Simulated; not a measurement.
# AuCu3-type GdMg3

The computed numbers are results of PBE, scalar-relativistic (collinear spin) in a plane-wave PAW code at 420 eV, 8×8×4 k-mesh, Gaussian smearing of 0.05 eV. The datasets are the program's generated set soft_2.

```yaml
crystal:
  lattice:
    - [4.69274, 0.00000, 4.69274]
    - [0.00000, 4.69274, 4.69274]
    - [0.00000, 0.00000, 9.38548]
  atoms:
    - { symbol: Gd, position: [0.00000, 0.00000, 0.00000] }
    - { symbol: Mg, position: [0.00000, 0.50000, 0.00000] }
    - { symbol: Mg, position: [0.50000, 0.50000, 0.50000] }
    - { symbol: Mg, position: [0.50000, 0.00000, 0.00000] }
    - { symbol: Gd, position: [0.00000, 0.00000, 0.50000] }
    - { symbol: Mg, position: [0.00000, 0.50000, 0.50000] }
    - { symbol: Mg, position: [0.50000, 0.50000, 0.00000] }
    - { symbol: Mg, position: [0.50000, 0.00000, 0.50000] }
```

The start was a prototype's sites filled with these elements. The Crystallography Open Database lists the compound in space group Fm-3m, so this is a trial structure.

Magnetic state: antiferromagnetic, site spin moments Gd 7.47, -7.47 μB.

The geometry was relaxed with PBE and stays fixed; the gap of the first row includes a band path, the others are on their meshes. A negative pressure means that the level wants a smaller cell.

```json
{"level": "PBE", "k-mesh": "8×8×4", "gap (eV)": "metal", "P (GPa)": "0.0", "largest spin moment (μB)": "7.47", "f electrons (Löwdin)": "7.08", "rough cost (core-min)": "–"}
{"level": "LDA", "k-mesh": "8×8×4", "gap (eV)": "metal", "P (GPa)": "-2.6", "largest spin moment (μB)": "7.33", "f electrons (Löwdin)": "7.11", "rough cost (core-min)": "–"}
```

Q: What do the gap, the largest spin moment and the pressure become under PBEsol (8×8×4)?

A: Gap zero (metallic), pressure -1.1 GPa, largest spin moment 7.44 μB.

Q: Give the gap, the largest spin moment and the pressure for r²SCAN (8×8×4, 500 eV).

A: Gap zero (metallic), pressure -0.3 GPa, largest spin moment 7.83 μB; cost roughly 100 core-seconds.

**Reading the ladder.**

To first order a pressure P at this geometry moves the equilibrium volume by ΔV/V ≈ P/B0, with B0 = 38 GPa from PBE's equation of state: r²SCAN −0.32/37.7 = −0.9 %, about 25.6 Å³/atom; PBEsol −1.15/37.7 = −3.1 %, about 25.0 Å³/atom; LDA −2.62/37.7 = −6.9 %, about 24.0 Å³/atom (from 25.84). These are estimates, not relaxations, and those over 6 % overshoot where the cell shrinks, since it stiffens.

The pressures rise from LDA over PBEsol to PBE. The gradient terms favour an uneven density and so weaken the binding; PBEsol's are smaller than PBE's, and LDA has none.

No row holds spin–orbit coupling, which matters for elements this heavy.

Without a U the 4f levels of Gd lie too near the Fermi level, so their share of the states there, and what hangs on it, is overstated. The run wasn't fully tested for a lower electronic state.

Levels after the first row that show no cost went on from its state.

Pressures are a third of the stress tensor's trace; costs are rough, on shared cores (Arm Neoverse V2).
